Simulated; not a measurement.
Computed with DFT PBE, scalar-relativistic, plane waves, PAW. Cutoff 420 eV, Γ-centred meshes of about 0.25 Å⁻¹ or finer for metals and 0.3 Å⁻¹ for insulators (2π included), Gaussian smearing. No spin polarisation.

This relaxed Hf3H cell comes from a structure search over trial cells.

```xyz
8
Lattice="3.2122 0.0000 0.0000 -1.6061 2.7818 0.0000 0.0000 0.0000 15.7007" Properties=species:S:1:pos:R:3 pbc="T T T"
Hf    0.0000    1.8545    1.5030
Hf    1.6061    0.9273   14.1977
Hf    0.0000    1.8545    6.5874
Hf    1.6061    0.9273    9.1133
Hf    1.6061    0.9273    4.0515
Hf    0.0000    1.8545   11.6492
H     0.0000    1.8545   15.1088
H     1.6061    0.9273    0.5919
```

**Question.** Does it survive phonon and random-displacement tests?

**Answer.** As far as tested, yes. The phonons at Γ show no imaginary mode. (Phonon run: 12×12×2 k mesh, Gaussian smearing of 0.10 eV.) After random moves of the atoms it relaxes back. Other q points weren't tested. The optical modes at Γ run from 35 to 1180 cm⁻¹. Hf on its first site is surrounded by 4 H at 2.07–2.09 Å, 9 Hf at 3.15–3.21 Å and 3 Hf at 3.53 Å; around Hf on its second site lie 12 Hf at 3.13–3.21 Å; Hf on its third site is surrounded by 12 Hf at 3.14–3.21 Å and 1 H at 3.46 Å; H has 4 Hf at 2.07–2.09 Å, 3 H at 2.20 Å, 6 H at 3.21 Å and 1 Hf at 3.46 Å.

These runs have no spin–orbit coupling, which can matter for Hf. Phonons of metals hang on the k mesh and the smearing.

Wall-clock times, where recorded: PBE cell relaxation (8 atoms), 3.2 min on one thread; PBE phonon run, 9.4 min on 3 threads. They ran on Intel Xeon at 2.7 GHz. Launch command of the longer: `dft run input.yaml --threads 3 --pin off --max-ram 7680MiB --backend cpu --events-out ev --progress --plain --runs-dir out`. This isn't a like-for-like benchmark. The hosts were shared, so the times are rough. The program was a development build.
